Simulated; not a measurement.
Trial structure of Cd3HgS4, not yet relaxed:

```cif
data_structure
_symmetry_space_group_name_H-M 'P3m1'
_symmetry_Int_Tables_number 156
_cell_length_a 4.0903
_cell_length_b 4.0903
_cell_length_c 13.3527
_cell_angle_alpha 90.000
_cell_angle_beta 90.000
_cell_angle_gamma 120.000
_cell_volume 193.47
loop_
_atom_site_label
_atom_site_type_symbol
_atom_site_symmetry_multiplicity
_atom_site_Wyckoff_symbol
_atom_site_fract_x
_atom_site_fract_y
_atom_site_fract_z
_atom_site_occupancy
Cd1 Cd 1 b 0.33333 0.66667 0.50000 1
Cd2 Cd 1 c 0.66667 0.33333 0.25000 1
Cd3 Cd 1 c 0.66667 0.33333 0.75000 1
Hg1 Hg 1 b 0.33333 0.66667 0.00000 1
S1 S 1 b 0.33333 0.66667 0.19250 1
S2 S 1 b 0.33333 0.66667 0.69250 1
S3 S 1 c 0.66667 0.33333 0.44250 1
S4 S 1 c 0.66667 0.33333 0.94250 1
```

Theory: DFT PBE, scalar-relativistic, plane waves, PAW. Cutoff 420 eV; k points 6×6×2 on the computed 8-atom cell (Γ-centred); Gaussian smearing, width 0.10 eV; no spin polarisation.

The zero of energy is the elements' standard structures at the same level; no fitted shifts are applied. The references include crystalline Hg.

Question: What does a single point on this coarse mesh give?

Answer: The pressure is 5.3 GPa (the mean over three directions, positive in compression), the largest force is 0.43 eV/Å, and the energy is −0.49 eV/atom against the elements. The shortest distance is 2.48 Å.

Question: How much does it gain on relaxing, and where does it end?

Answer: Relaxing gains about 0.04 eV/atom in 9 ionic steps and ends at −0.531 eV/atom on the finer mesh. The symmetry stays P3m1 (No. 156). The volume per atom grows by 8.5 %, from 24.2 to 26.2 Å³. The shortest distance goes from 2.48 Å (Cd–S and Hg–S) to 2.57 Å (Cd–S). Conventional cell: a = 4.208 Å, c = 13.694 Å. Cd on its first site is surrounded by 4 S at 2.57 Å; Hg is surrounded by 4 S at 2.58–2.59 Å; S on its first site has 3 Cd at 2.57 Å and 1 Hg at 2.59 Å; 5 more sites not described.

The last run used a 12×12×4 mesh (in the run's order of axes) for its 8-atom cell and Gaussian smearing of 0.02 eV. These runs have no spin–orbit coupling, which can matter for Hg. The reference form of S is held partly by dispersion forces, which this level lacks. The relaxation can't lower the symmetry of the start. Symmetry constrained the relaxation, so the result can be a saddle point.

Wall times with 8 atoms in the input, where recorded: PBE single point, 19 s; PBE cell relaxation (2 runs), 2.1 to 8.8 min each. They ran on one thread of AMD EPYC (Zen 3). Launch command: `dft run input.yaml --threads 1 --pin off --max-ram 2560MiB --backend cpu --events-out ev --progress --plain --runs-dir out`. The times give a sense of scale, and aren't a controlled comparison. The hosts were shared, and the program was a development build.
